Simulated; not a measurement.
# LaHg2 (AlB2 type): other levels of theory at one geometry

The task here is to estimate one member of a computed series from the others.

Computed with an electronic-structure code (DFT at several levels, plane waves, PAW, unless a step's input says otherwise).

2 further runs of the same task are left out: 2 that didn't finish.

## Starting point

The structure is hexagonal, space group P6/mmm (No. 191). Conventional cell: a = 5.095 Å, b = 5.095 Å, c = 3.592 Å, α = 90.00°, β = 90.00°, γ = 120.00°. La (site symmetry 6/mmm) has 12 Hg at 3.45 Å and 2 La at 3.59 Å as nearest neighbours. Hg (site symmetry -6m2) is surrounded by 3 Hg at 2.94 Å.

Structure file:

```cif
data_structure
_symmetry_space_group_name_H-M 'P 1'
_symmetry_Int_Tables_number 1
_cell_length_a 5.0949
_cell_length_b 5.0949
_cell_length_c 3.5920
_cell_angle_alpha 90.000
_cell_angle_beta 90.000
_cell_angle_gamma 120.000
_cell_volume 80.75
loop_
_atom_site_label
_atom_site_type_symbol
_atom_site_fract_x
_atom_site_fract_y
_atom_site_fract_z
_atom_site_occupancy
La1 La 0.00000 0.00000 0.00000 1
Hg1 Hg 0.33333 0.66667 0.50000 1
Hg2 Hg 0.66667 0.33333 0.50000 1
```

This cell comes from an earlier session at PBE: 26.916 Å³/atom at 0.01 GPa, on a 10×10×8 mesh, metallic.

Levels to run: PBE+SOC; r²SCAN; PBEsol; LDA. Hardware: 2 threads of Arm Neoverse N1, shared host.

Set-up of the first run:

input.yaml reads:

```yaml
crystal:
  lattice:
    - [5.0948572055, 0.0, 0.0]
    - [-2.5474286028, 4.4122757686, 0.0]
    - [0.0, 0.0, 3.5920432786]
  atoms:
    - { symbol: La, position: [0.0, 0.0, 0.0] }
    - { symbol: Hg, position: [0.3333333333, 0.6666666667, 0.5] }
    - { symbol: Hg, position: [0.6666666667, 0.3333333333, 0.5] }
basis:
  ecutwfc: 420
  ecutrho_ratio: 4
kpoints:
  mp_grid: { grid: [10, 10, 8] }
hamiltonian:
  xc: pbe
scf:
  occupations: { method: gaussian, width: 0.05 }
output:
  forces: true
  stress: true
  eigenvalues: true
  populations: true
  hubbard: { sites: [{ species: La, l: f }] }
  dos: { projected: true, de: 0.02 }
  write_density: true
  write_potential: true
  elf: true
  volumetric_format: npy
magnetization:
  noncollinear: true
  spin_orbit: true
```

On the command line:

```console
$ dft run input.yaml --threads 2 --pin off --max-ram 2662MiB --backend cpu --events-out ev --progress --plain --runs-dir out
```

Steps of the session up to this table: PBE+SOC; r²SCAN; PBEsol; LDA.

One table of the session follows, with a row left open; its other results are not shown here.

| level | pressure (GPa) |
| --- | --- |
| PBE | 0.0 |
| LDA | ? |
| PBEsol | -3.8 |
| PBE+SOC | -0.9 |
| r²SCAN | -1.4 |

**Question.** Estimate the row for LDA.

As computed: pressure (GPa): -6.0. In the column «pressure (GPa)» it is the lowest.

The pressure runs from -6.0 GPa (LDA) to 0.0 GPa (PBE); a negative pressure means that level wants a smaller cell, a positive one a larger cell. Total energies of different levels have different zeros and can't be compared.

Wall times with 3 atoms in the input: LDA single point, 9.2 s; PBEsol single point, 9.3 s; r2SCAN single point, 32 s; PBE single point, 47 s; PBE single point with spin-orbit coupling, 91 s. They ran on 2 threads of Arm Neoverse N1. Each time covers all that its run computed. The machines were shared, so the times are rough. The program was a development build.
